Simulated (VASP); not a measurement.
# KCl, relaxation of the cell: which settings are enough?

KCl, Fm-3m (no. 225), 2 atoms in the cell. LDA; PAW potentials K_sv, Cl (LDA set). VASP 6.6.1. The cell is changed on purpose: volume scaled by 1.02.

Wanted: cell volume within 0.2 %; lattice lengths within 0.1 %; shortest distances from each atom, periodic images included within 0.005 Å.

What the run is for: cell.

Caution: several EDIFFG values stop at the same step here, so the series hardly tests them.

The series start from Plane-wave cutoff (eV): 390; k-point mesh: 5 × 5 × 5; Relaxation passes: 2; Ionic threshold (EDIFFG): -0.005; Precision mode (PREC): Accurate; Relaxation algorithm: IBRION=2 POTIM=0.5; Electronic threshold (eV): 1e-6. Each series keeps the choices made before it, and each single choice may use up half of a tolerance. Times cover all steps of a run.

## Plane-wave cutoff (eV)

| Plane-wave cutoff (eV) | Cell volume (Å³) | Lattice lengths, largest deviation against the largest value | Shortest distances from each atom, periodic images included, largest deviation (Å) |
|---|---|---|---|
| 260 | 54.1 | 1.4 % | 0.0411 |
| 300 | 55.64 | 0.43 % | 0.0130 |
| 340 | 56.15 | 0.12 % | 0.0038 |
| 390 | 56.25 | 0.063 % | 0.0019 |
| 460 | 56.25 | 0.067 % | 0.0020 |
| 550 | 56.35 | 0.0046 % | 0.0001 |
| 690 (reference) | 56.36 | 0 % | 0.0000 |

Chosen: 550, the loosest value from which every tighter one stays within half of the tolerance.

## k-point mesh

| k-point mesh | Cell volume (Å³) | Lattice lengths, largest deviation against the largest value | Shortest distances from each atom, periodic images included, largest deviation (Å) | Time (s) |
|---|---|---|---|---|
| 3 × 3 × 3 | 56.46 | 0.062 % | 0.0019 | 15 |
| 4 × 4 × 4 | 56.37 | 0.0074 % | 0.0002 | 19 |
| 5 × 5 × 5 | 56.35 | 0.0039 % | 0.0001 | 31 |
| 6 × 6 × 6 | 56.36 | 0.0012 % | 0.0000 | 29 |
| 8 × 8 × 8 (reference) | 56.36 | 0 % | 0.0000 | 57 |

Chosen: 4 × 4 × 4.

## Relaxation passes

| Relaxation passes | Cell volume (Å³) | Lattice lengths, largest deviation against the largest value | Shortest distances from each atom, periodic images included, largest deviation (Å) | Time (s) |
|---|---|---|---|---|
| 1 | 56.37 | 0 % | 0.0000 | 19 |
| 2 | 56.37 | 0 % | 0.0000 | 19 |
| 3 (reference) | 56.37 | 0 % | 0.0000 | 27 |

Chosen: 1.

## Ionic threshold (EDIFFG)

| Ionic threshold (EDIFFG) | Cell volume (Å³) | Lattice lengths, largest deviation against the largest value | Shortest distances from each atom, periodic images included, largest deviation (Å) | Time (s) |
|---|---|---|---|---|
| -0.05 | 56.64 | 0.14 % | 0.0043 | 16 |
| -0.02 | 56.64 | 0.14 % | 0.0043 | 17 |
| -0.01 | 56.37 | 0.017 % | 0.0005 | 19 |
| -0.005 | 56.37 | 0.017 % | 0.0005 | 19 |
| -0.002 (reference) | 56.4 | 0 % | 0.0000 | 21 |

Chosen: -0.01.

The chosen run and the next tighter one took the same steps, so the threshold itself isn't tested here.

## Precision mode (PREC)

| Precision mode (PREC) | Cell volume (Å³) | Lattice lengths, largest deviation against the largest value | Shortest distances from each atom, periodic images included, largest deviation (Å) | Time (s) |
|---|---|---|---|---|
| Normal | 56.37 | 0.0026 % | 0.0001 | 13 |
| Accurate (reference) | 56.37 | 0 % | 0.0000 | 19 |

Chosen: Normal.

## Relaxation algorithm

| Relaxation algorithm | Cell volume (Å³) | Lattice lengths, largest deviation against the largest value | Shortest distances from each atom, periodic images included, largest deviation (Å) | Time (s) |
|---|---|---|---|---|
| IBRION=2 POTIM=0.5 | 56.37 | 0 % | 0.0000 | 13 |
| IBRION=2 POTIM=0.2 | 56.4 | 0.014 % | 0.0004 | 17 |
| IBRION=1 POTIM=0.5 | 56.44 | 0.036 % | 0.0011 | 14 |
| IBRION=1 POTIM=0.2 | 56.51 | 0.082 % | 0.0025 | 13 |

Chosen: IBRION=2 POTIM=0.5; no other choice that stays within half of the tolerance saves 30 % of the time.

## Electronic threshold (eV)

| Electronic threshold (eV) | Cell volume (Å³) | Lattice lengths, largest deviation against the largest value | Shortest distances from each atom, periodic images included, largest deviation (Å) | Time (s) |
|---|---|---|---|---|
| 0.0001 | 56.39 | 0.01 % | 0.0003 | 9.5 |
| 1e-5 | 56.42 | 0.03 % | 0.0009 | 10 |
| 1e-6 | 56.37 | 0.0021 % | 0.0001 | 13 |
| 1e-7 (reference) | 56.37 | 0 % | 0.0000 | 11 |

Chosen: 0.0001.

## All choices together

| Input | Cell volume (Å³) | Lattice lengths, largest deviation against the largest value | Shortest distances from each atom, periodic images included, largest deviation (Å) | Time (s) |
|---|---|---|---|---|
| the program's defaults (naive) | 53.79 | 1.6 % | 0.0475 | 4.6 |
| chosen settings | 56.39 | 0.0012 % | 0.0000 | 9.5 |
| reference settings throughout | 56.39 | 0 % | 0.0000 | 198 |

The tolerance is met.

Values of the reference run: Lattice lengths: 4.304, 4.304, 4.304 Å; Shortest distances from each atom, periodic images included: 3.044, 3.044, 3.044, 3.044, 3.044, 3.044, 3.044, 3.044 Å.

## The input

INCAR.step1:
```
SYSTEM = KCl
GGA      = CA             ! functional
ISMEAR   = 0              ! smearing method
SIGMA    = 0.03           ! smearing width, eV
LWAVE    = .FALSE.        ! write WAVECAR
LCHARG   = .FALSE.        ! write CHGCAR
NSW      = 80             ! ionic steps
PREC     = Normal         ! precision mode
LASPH    = .TRUE.         ! aspherical terms in the spheres
LREAL    = .FALSE.        ! projectors in reciprocal space
ALGO     = Normal         ! electronic algorithm
EDIFF    = 1E-4           ! SCF threshold, eV
NELM     = 120            ! most SCF steps
GGA_COMPAT= .FALSE.      
IBRION   = 2              ! ionic algorithm
ISIF     = 3              ! what is computed and relaxed
EDIFFG   = -0.01          ! ionic threshold
NELMIN   = 4            
ENCUT    = 550            ! plane-wave cutoff, eV
EFERMI   = MIDGAP       
POTIM    = 0.5            ! step
```

INCAR.step2, as INCAR.step1 but for:
```
- NSW = 80
- IBRION = 2
- ISIF = 3
- EDIFFG = -0.01
- NELMIN = 4
- POTIM = 0.5
+ ISIF = 2
```

KPOINTS:
```
Automatic mesh
0
Gamma
  4 4 4
  0 0 0
```

POSCAR.step1:
```
KCl
1.0
    0.0000000000      3.1673081569      3.1673081569
    3.1673081569      0.0000000000      3.1673081569
    3.1673081569      3.1673081569      0.0000000000
K Cl
1 1
Direct
    0.0000000000      0.0000000000      0.0000000000
    0.5000000000      0.5000000000      0.5000000000
```

Commands (each step's output is kept before the next begins):
```
cat potpaw_LDA.64/K_sv/POTCAR potpaw_LDA.64/Cl/POTCAR > POTCAR
cp INCAR.step1 INCAR
cp POSCAR.step1 POSCAR
mpirun -np 1 vasp_std > vasp.out
cp CONTCAR POSCAR
cp INCAR.step2 INCAR
mpirun -np 1 vasp_std > vasp.out
```

The chosen input took VASP 6.6.1 9.5 s on 1 core (Intel Xeon 6975P-C (Granite Rapids)), a shared host.

## An input that fails: cutoff far too low, on coarse grids (PREC = Low)

It runs to its end, but against the unchanged starting input it is off by 22 % in the cell volume, 7.9 % in the lattice lengths, 0.2401 Å in the shortest distances from each atom, periodic images included.

Changes against the starting input:
```
(all steps)
- PREC = Accurate
- NELM = 120
- ENCUT = 390
+ PREC = Low
+ NELM = 84
+ ENCUT = 180
```
